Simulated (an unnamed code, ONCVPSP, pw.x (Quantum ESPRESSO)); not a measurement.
# pw.x on fcc Ra: one setting changed

Potential: optimised norm-conserving Vanderbilt (ONCV), ONCVPSP 4.0.1.1 (patched build), PBE; core [Xe] 4f14 5d10, reference 6s2 6p6 7s2; waves: 6s+7s: rc 3.25 bohr, ncon 5, nbas 8, qcut 4.9 1/bohr, 2 projectors; 6p: rc 3.00 bohr, ncon 3, nbas 7, qcut 5.3 1/bohr, 2 projectors, debl 3 Ha; d scattering state at 0.03 Ha: rc 2.70 bohr, ncon 5, nbas 8, qcut 4.2 1/bohr, 2 projectors, debl 2.1 Ha; local part: polynomial inside 2.40 bohr (lpopt 5, dvloc0 6 Ha); core correction: Teter function, fcfact 3.5, rcfact 1.55. In the d channel the program set the typed energies aside and used 0.050, 2.150 Ha.

The reference run (k-mesh 9³, cutoffs 50/200 Ry, Fermi–Dirac 0.01 Ry, mixing_beta 0.4, conv_thr 1e-9, no spin) gives 0.49 GPa at 68.232 Å³/atom, where all-electron LAPW gives 0.38 GPa. This run, with its own iteration cap, changes electron_maxstep to 4, a wrong or extreme entry chosen on purpose.

```
&control
  calculation='scf', prefix='x', pseudo_dir='./', outdir='./tmp', tstress=.true., disk_io='none'
/
&system
  ibrav=0, nat=1, ntyp=1, ecutwfc=50, ecutrho=200, nbnd=12,
  occupations='smearing', smearing='fd', degauss=0.01
/
&electrons
  conv_thr=1e-09, mixing_beta=0.4, electron_maxstep=4
/
ATOMIC_SPECIES
Ra 1.0 Ra.UPF
CELL_PARAMETERS angstrom
  0.00000000 3.24329188 3.24329188
  3.24329188 0.00000000 3.24329188
  3.24329188 3.24329188 0.00000000
ATOMIC_POSITIONS crystal
Ra 0.0000 0.0000 0.0000
K_POINTS automatic
9 9 9 0 0 0
```

```bash
pw.x < Ra.scf.in > Ra.scf.out
```

Task: How does the run end?

Result: It does not reach self-consistency within its iteration cap.

```
Message from routine setup:
     using ibrav=0 with symmetry is DISCOURAGED, use correct ibrav instead
     lattice parameter (alat)  =       8.6676  a.u.
     unit-cell volume          =     460.4524 (a.u.)^3
     number of electrons       =        10.00
     number of Kohn-Sham states=           12
     kinetic-energy cutoff     =      50.0000  Ry
     charge density cutoff     =     200.0000  Ry
     scf convergence threshold =      1.0E-09
     Exchange-correlation= PBE
     number of k points=    35  Fermi-Dirac smearing, width (Ry)=  0.0100
     iteration #  1     ecut=    50.00 Ry     beta= 0.40
     total energy              =     -55.04083618 Ry
     estimated scf accuracy    <       0.00129602 Ry
     iteration #  2     ecut=    50.00 Ry     beta= 0.40
     total energy              =     -55.04087858 Ry
     estimated scf accuracy    <       0.00026436 Ry
     iteration #  3     ecut=    50.00 Ry     beta= 0.40
     total energy              =     -55.04092479 Ry
     estimated scf accuracy    <       0.00001785 Ry
     iteration #  4     ecut=    50.00 Ry     beta= 0.40
     total energy              =     -55.04092615 Ry
     estimated scf accuracy    <       0.00000029 Ry
     convergence NOT achieved after   4 iterations: stopping
     Message from routine punch:
     Nothing written, as per user request (disk_io='none')
```

The run took about 17 s on one core of a shared host (Neoverse-N1, 64 threads, 124 GiB, load 53).

The version of Quantum ESPRESSO was 7.5.
